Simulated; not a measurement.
Method: DFT PBE, scalar-relativistic, plane waves, PAW. Settings: cutoff 420 eV, Γ-centred meshes spaced at most about 0.3 Å⁻¹, and about 0.25 Å⁻¹ or finer for metals (2π included), Gaussian smearing. No spin polarisation.

These are static total energies at zero pressure.

Two forms of ScAlSbP3 were relaxed alike.

A. Space group P6/mmm (No. 191), hexagonal, a = 5.266 Å, c = 10.355 Å. Sc on its first site is surrounded by 6 Al at 3.04 Å and 12 P at 3.30 Å; around Sc on its second site lie 6 Sb at 3.04 Å; around Al lie 6 P at 2.50 Å, 3 Sc at 3.04 Å and 3 Al at 3.04 Å; around Sb lie 3 Sc at 3.04 Å, 3 Sb at 3.04 Å and 6 P at 3.53 Å; P has 2 Al at 2.50 Å, 4 P at 2.63 Å, 2 Sc at 3.30 Å and 2 Sb at 3.53 Å.

B. Space group Amm2 (No. 38), orthorhombic, a = 4.869 Å, b = 6.974 Å, c = 8.417 Å. Sc is surrounded by 1 P at 2.46 Å, 4 P at 2.69 Å and 2 Sb at 3.41 Å; around Al lie 1 P at 2.25 Å and 2 Sb at 2.77 Å; Sb has 2 P at 2.55 Å, 2 Al at 2.77 Å and 2 P at 3.04 Å; P on a site of symmetry mm2 has 1 Al at 2.25 Å and 1 Sc at 2.46 Å; P on a site of symmetry m is surrounded by 1 P at 2.28 Å, 1 Sb at 2.55 Å, 2 Sc at 2.69 Å and 1 Sb at 3.04 Å.

Question: Which is lower in energy, and by how much?

Answer: B is lower, by 132 meV/atom. A has space group P6/mmm (No. 191), 20.7 Å³/atom and no gap on its mesh; B has space group Amm2 (No. 38), 23.8 Å³/atom and no gap. Counting P or Sb atoms around Al and Sc (for each partner element, those within 1.25 times its shortest distance or 1.15 times the sum of covalent radii, where it is the nearest in units of that sum or under 1.3; a plus sign parts groups by distance over the sum of covalent radii; the shortest distance is added where it exceeds 1.18 times the sum of covalent radii; a slash parts the counts of unlike sites), A has Sc 6/12 from 3.3 Å, Al 6 and B has Sc 5+2, Al 3. A holds Sb–Sb nets (shortest 3.04 Å); B holds P–P pairs (shortest 2.28 Å). Even the lower one lies +0.03 eV/atom against the reference forms of the elements (uncorrected), so neither is stable at this level. Both come from invented guesses. The lowest form computed isn't among them: it has space group P4/mmm (No. 123), 20.6 Å³/atom and lies 84 meV/atom below the best shown.

No dispersion correction is applied, so the spacing and binding between layers, chains or molecules are poorly described (P6/mmm), and this can change margins and order among such cells. These runs have no spin–orbit coupling, which can matter for Sb. Cells relaxed within their symmetry can be saddle points. Some structure types and database cells were kept out of the candidates from the start, so a known form may be missing.
